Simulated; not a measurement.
**Energies and gaps of 2 cells of CdBrI**

2 cells of CdBrI were relaxed with r2SCAN. Computed values alone, no measurements; non-magnetic cells, some hypothetical.

Janus 1T monolayer:
```
CELL_PARAMETERS angstrom
4.16432 0.00000 0.00000
-2.08216 3.60641 0.00000
0.00000 0.00000 30.30531
ATOMIC_POSITIONS crystal
Cd 0.00000 0.00000 0.29981
Br 0.33333 0.66667 0.34935
I 0.66667 0.33333 0.24177
```
Periodic in the plane only; c spans the vacuum.

Janus 2H monolayer:
```cif
data_structure
_symmetry_space_group_name_H-M 'P 1'
_symmetry_Int_Tables_number 1
_cell_length_a 4.0305
_cell_length_b 4.0305
_cell_length_c 30.7901
_cell_angle_alpha 90.000
_cell_angle_beta 90.000
_cell_angle_gamma 120.000
_cell_volume 433.18
loop_
_atom_site_label
_atom_site_type_symbol
_atom_site_fract_x
_atom_site_fract_y
_atom_site_fract_z
_atom_site_occupancy
Cd1 Cd 0.33333 0.66667 0.29499 1
Br1 Br 0.66667 0.33333 0.34950 1
I1 I 0.66667 0.33333 0.23242 1
```
The sheet repeats along a and b alone.

Energies are counted from the lowest cell, each relaxed with the functional named (k spacing about 0.3 1/Å); gaps are on the r2SCAN cells (d direct, i indirect).
```csv
structure,a (Å),thickness (Å),"E, r2SCAN (meV/atom)","E, PBEsol (meV/atom)","E, LDA (meV/atom)","E, PBE (meV/atom)","gap, PBE (eV)","gap, r2SCAN (eV)","gap, HSE06 (eV)","gap, PBE0 (eV)"
Janus 1T monolayer,4.164,3.26,0,0,0,0,2.60 d (Γ),3.14 i (Γ → M),3.62 d (Γ),4.30 d (Γ)
Janus 2H monolayer,4.031,3.61,141,127,130,125,1.81 d (Γ),2.28 d (Γ),2.74 d (Γ),3.41 d (Γ)
```

Among these cells the lowest with r2SCAN is Janus 1T monolayer, 141 meV an atom below the next, Janus 2H monolayer. Other structures, not computed here, could lie lower. PBEsol, LDA, PBE agree on the lowest cell.

Against Janus 1T monolayer (HSE06 gap 3.62 eV): Janus 2H monolayer -0.88 eV at -6.3 % area.

Spin-orbit coupling is left out, which matters wherever the heavy atoms make up the band edges.

The meshes of the hybrids are coarse, so their gaps aren't converged to the digits shown.

For some runs the program warns that the potential is rough where the density is thin, which bears on empty states near the vacuum.

Run times: 16 timed runs behind this (inputs of 3 atoms) took 3.5 s to 3 min of wall time each (median 13 s), on 4 threads of AMD EPYC 9R45 (Zen 5) or Arm Neoverse V2. For example: PBE band structure (2 runs), 3.5 to 9.9 s each; LDA relaxation (2 runs), 4.9 to 13 s each; r2SCAN single point (2 runs), 6.8 to 17 s each; PBE relaxation (2 runs), 13 to 18 s each; HSE06 single point (2 runs), 93 s to 3 min each; PBE0 single point (2 runs), 93 s to 3 min each. Launch command: `dft run input.yaml --threads 4 --pin off --max-ram 5529MiB --backend cpu --events-out ev --progress --plain --runs-dir out`. Each time covers all that its run computed. The hosts were shared, and the program was a development build.
